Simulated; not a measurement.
# AlAgTe2: the cost of one run

Computed with an electronic-structure code (DFT PBE, scalar-relativistic, plane waves, PAW, unless a step's input says otherwise).

## (1) Starting point

The structure is tetragonal, space group I-42d (No. 122). The conventional cell has a = 6.296 Å, b = 6.296 Å, c = 11.830 Å, α = 90.00°, β = 90.00°, γ = 90.00°. Al (site symmetry -4) has 4 Te at 2.64 Å as nearest neighbours. Ag (site symmetry -4) is surrounded by 4 Te at 2.71 Å. Te (site symmetry 2) has 2 Al at 2.64 Å and 2 Ag at 2.71 Å as nearest neighbours.

As a file:

```xyz
8
Lattice="-3.1480 3.1480 5.9150 3.1480 -3.1480 5.9150 3.1480 3.1480 -5.9150" Properties=species:S:1:pos:R:3 pbc="T T T"
Al    0.0000    0.0000    5.9150
Al    3.1480    0.0000    2.9575
Ag    0.0000    0.0000    0.0000
Ag    0.0000    3.1480    2.9575
Te    1.6370    1.5740    1.4788
Te    1.5740    4.6590   -1.4787
Te    1.5110    1.5740    7.3937
Te    1.5740   -1.5110    4.4363
```

The structure comes from the Crystallography Open Database.

## (2) Quick check of gap, pressure and forces

Contents of input.yaml:

```yaml
crystal:
  lattice:
    - [-3.148, 3.148, 5.915]
    - [3.148, -3.148, 5.915]
    - [3.148, 3.148, -5.915]
  atoms:
    - { symbol: Al, position: [0.5, 0.5, 0.0] }
    - { symbol: Al, position: [0.25, 0.75, 0.5] }
    - { symbol: Ag, position: [0.0, 0.0, 0.0] }
    - { symbol: Ag, position: [0.75, 0.25, 0.5] }
    - { symbol: Te, position: [0.375, 0.385, 0.51] }
    - { symbol: Te, position: [0.615, 0.125, 0.99] }
    - { symbol: Te, position: [0.875, 0.865, 0.49] }
    - { symbol: Te, position: [0.135, 0.625, 0.01] }
basis:
  ecutwfc: 420
kpoints:
  mp_grid: { grid: [4, 4, 4] }
hamiltonian:
  xc: pbe
scf:
  occupations: { method: gaussian, width: 0.1 }
output:
  forces: true
  stress: true
  eigenvalues: true
```

Run with:

```sh
$ dft run input.yaml --threads 4 --pin off --max-ram 5120MiB --backend cpu --events-out ev --progress --plain --runs-dir out
```

Q: Estimate wall time and peak memory on 4 threads of Intel Xeon Platinum 8488C (Sapphire Rapids), shared host.

About 2.7 s, with a peak of 0.77 GiB.
